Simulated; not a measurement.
## fluorite-structured EuI2

The computed numbers are results of PBEsol, scalar-relativistic (collinear spin) in a plane-wave PAW code at 420 eV, 8×8×8 k-mesh, Gaussian smearing of 0.05 eV. The datasets are the program's generated set soft_2.

```
Eu I
1.0
     0.00000    3.89791    3.89791
     3.89791    0.00000    3.89791
     3.89791    3.89791    0.00000
Eu I
1 2
Direct
  0.00000 0.00000 0.00000
  0.25000 0.25000 0.25000
  0.75000 0.75000 0.75000
```

The start was a prototype's sites filled with these elements. The Crystallography Open Database lists the compound in space groups P21/c, Pnma, so this is a trial structure.

Magnetic state: ferromagnetic, site spin moments Eu 6.93 μB.

The cell above was scaled in volume, its shape and atoms being fixed by the lattice's symmetry. Energies are counted from the cell above.

Cell and atoms are those of this level's equilibrium.

```csv
V (Å³/atom),ΔE (meV/atom),P (GPa),gap on the mesh (eV),largest moment (μB)
37.90,?,?,?,?
38.69,1.5,0.58,0.46,6.93
39.48,0.0,0.03,0.52,6.93
40.27,1.1,-0.47,0.59,6.94
41.06,4.5,-0.92,0.65,6.94
```

Problem. Fill in the withheld row.

Solution. ΔE (meV/atom): 5.9, P (GPa): 1.20, gap on the mesh (eV): 0.39, largest moment (μB): 6.92.

Problem. What do the points give for the equilibrium volume, the bulk modulus and its pressure derivative (third-order Birch–Murnaghan)?

Solution. V0 = 39.52 Å³/atom, B0 = 26 GPa, B0′ = 4.6.

B0·V0 = 26.1 GPa × 39.52 Å³ = 6.45 eV/atom sets the scale: near the minimum ΔE ≈ ½ B0 V0 x², with x = V/V0 − 1, and a pressure of 0.26 GPa squeezes the volume by about 1 %. At the ends of the curve: x = −4.1 % predicts 5.4 meV/atom and the run gives 5.9; x = +3.9 % predicts 4.9 meV/atom and the run gives 4.5. The curve is steeper than the parabola on the compressed side and flatter on the expanded side: the bulk modulus rises with pressure.

Semilocal functionals without a U place occupied f levels too high and empty ones too low, so gaps that touch them come out too small. For elements this heavy, spin–orbit coupling would shift levels and gaps; it isn't included here. The run wasn't fully tested for a lower electronic state. Site moments are of spin, integrated over atomic spheres. Only parallel moments were tried, so the real magnetic order may be another.

Cost: 5 of the runs behind this (inputs of 3 atoms) took 5.2 to 12 s of wall time each (median 6.8 s), on 4 threads (processor not recorded). The program was a development build.
